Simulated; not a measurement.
# MoS$_{3}$, a cell with some sites substituted

```
S Mo
1.0
     4.52808    0.00361    0.00058
     0.00361    4.53082    0.00426
     0.00058    0.00426    4.53249
S Mo
3 1
Cartesian
  2.0771 0.1812 4.4972
  0.0819 2.1520 0.2361
  0.0785 4.4505 2.3122
  0.0058 0.0184 4.4638
```

Level: LDA, spin-orbit coupling; 420 eV; 4×4×4 (shifted by 0.5, 0, 0 steps) mesh; methfessel-paxton occupations (width 0.2123 eV); the program, fixed geometry.

The state carries no moments; the state need not be the lowest.

**Charges.** Bader charges in e: Mo +1.40, S -0.48 to -0.45. In the mean Mo gives up most and S takes most.
**Electronic structure.** It is a metal, with about 2.4 states/eV a cell as the mean within 0.25 eV of the Fermi level, mostly S p (73 %) and Mo d (23 %).
**Stress.** The pressure is 9.2 GPa (compression positive), so with the atoms held at these fractions the cell would first expand; the forces are large, so a full relaxation may end otherwise. The principal stresses 6.3, 9.6, 11.7 GPa differ, so its shape would change too.
**Forces.** The largest is on S1: 5.05 eV/Å, components (5.02, -0.51, 0.28). It makes 170° with the line to a nearest neighbour, Mo4 at 2.08 Å, pointing away from it.

Origin: a cell with some sites substituted, so it need not be a known compound. Caveats: the k mesh is coarse if the cell is a metal; atoms or cell far from equilibrium; wide smearing; the SCF threshold is loose for a stress.

Timing: the run behind this (4 atoms in its input) took 88 s of wall time on 2 threads (processor not recorded). The command was `dft run input.yaml --threads 2 --pin off --max-ram 5120MiB --backend cpu --events-out ev --progress --plain --runs-dir out`. The program was a development build.
